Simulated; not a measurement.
**ZrS2: the effect of strain**

ZrS2:

```xyz
3
Lattice="4.2754 0.0000 0.0000 -2.1377 3.7026 0.0000 0.0000 0.0000 3.6090" Properties=species:S:1:pos:R:3 pbc="T T T"
Zr    2.1377    1.2342    1.8045
S     0.0000    0.0000    1.8045
S     0.0000    2.4684    0.0000
```

The cell was built by a generator and needn't be a form met in nature.

Alike in all runs:

| Item | Value |
| --- | --- |
| Program | unnamed code |
| Task | single point |
| Functional | PBE |
| Potentials or basis | built-in PAW |
| Cutoff | 420 eV (not typed: the program's choice for these potentials) |
| k mesh | 7 × 7 × 7 |
| Occupations | fermi-dirac, width 0.05 eV |
| Spin | no spin polarisation |

| strain | gap on the mesh (eV) | pressure (GPa) |
| --- | --- | --- |
| 0 | ? | ? |
| -0.04 | 0.19 | 6.2 |
| -0.02 | 0.21 | 2.9 |

**Question.** What does the run with strain 0 give?

**Answer.** gap on the mesh 0.22 eV; pressure 0.0 GPa.

Caveats: odd divisions of the mesh miss points on the zone boundary, where band edges often lie, so the gap on the mesh can be too wide.

A k mesh can miss the band edges.

Cost: 3 timed runs behind this (PBE single point; inputs of 3 atoms) took 1.3 to 2.3 s of wall time each, on 2 threads of Arm Neoverse V2. Launch command: `dft run input.yaml --threads 2 --pin off --max-ram 5632MiB --backend cpu --events-out ev --progress --plain --runs-dir out`. The hosts were shared, and the program was a development build.
